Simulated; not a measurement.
# SiSe2: equation of state with PBE

SiSe2:

```xyz
3
Lattice="1.8011 1.0399 5.9147 -1.8011 1.0399 5.9147 0.0000 -2.0797 5.9147" Properties=species:S:1:pos:R:3 pbc="T T T"
Si    0.0000    0.0000    0.0000
Se    0.0000    0.0000    4.5248
Se    0.0000    0.0000   13.2194
```

The cell was built by a generator and needn't be a form met in nature.

```yaml
Program: an electronic-structure code
Task: equation of state
Functional: PBE
Potentials_or_basis: all-electron LAPW, scalar-relativistic
Basis_error_allowed: 0.001 eV/atom
k_mesh: 9 × 9 × 9
Occupations: fermi-dirac, width 0.05 eV
Spin: no spin polarisation
```

- Equilibrium volume: 21.90 Å³/atom
- Bulk modulus at fixed shape and positions: 74 GPa
- Pressure derivative of the bulk modulus: 4.5

Energy against volume, from the lowest point:
| volume (Å³/atom) | energy (meV/atom) |
| --- | --- |
| 20.826 | 12.99 |
| 21.269 | 4.06 |
| 21.712 | 0.00 |
| 22.155 | 0.32 |
| 22.598 | 4.54 |
| 23.041 | 12.27 |
| 23.484 | 23.12 |

All runs of the series together: 2.6 min on 2 threads of Arm Neoverse V1, on a shared host.

Caveat: the cell was scaled at fixed shape and fractional positions, which overstates the stiffness of a crystal with free parameters, most of all of layers and chains.
